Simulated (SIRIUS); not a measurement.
SrO: single point with PBE

The system is SrO.

```
Sr O
1.0
     2.60858   -2.61614    0.00000
     2.60858    2.61614    0.00000
     0.00000    0.00000    6.55436
Sr O
2 2
Direct
  0.99001 0.48691 0.00058
  0.51298 0.99504 0.50172
  0.50901 0.51178 0.75226
  0.49195 0.49750 0.25572
```

The cell was built by a generator and needn't be a form met in nature.

The cell isn't the ideal one: atoms moved at random, drawn with an rms of 0.05 Å.

```json
{
 "Program": "SIRIUS 7.10.0",
 "Task": "single point",
 "Functional": "PBE",
 "Potentials or basis": "PseudoDojo 0.4.1 PBE standard (scalar relativistic)",
 "Cutoff": "1152 eV",
 "Density cutoff": "4606 eV",
 "k mesh": "7 × 7 × 4",
 "Occupations": "fermi-dirac, width 0.05 eV",
 "Spin": "no spin polarisation",
 "Libxc names": "[\"XC_GGA_X_PBE\", \"XC_GGA_C_PBE\"]",
 "Energy tol": "1e-08 Ha",
 "Density tol": "1e-06",
 "Mixer": "anderson",
 "Mixing beta": "0.7",
 "Max scf": "100",
 "Radial cutoff for the potentials' integrals": "6.5 bohr"
}
```

```yaml
Pressure: -0.9 GPa
Largest_force: 0.219 eV/Å
Band_gap_on_the_k_mesh: 0.54 eV
```

Forces in eV/Å, atoms in the order of the input:
```
Sr   0.104 -0.135  0.137
Sr   0.068  0.080 -0.015
O   -0.196  0.041  0.073
O    0.024  0.014 -0.197
```

Stress tensor (GPa, compression positive):
```
-0.94  0.24  0.09
 0.24 -0.78 -0.84
 0.09 -0.84 -1.06
```

It took 16 min on 1 thread of Arm Neoverse V2 (shared host), peak memory 1.9 GiB.

Caveat: an odd mesh through Γ misses points on the zone boundary, where band edges often lie.
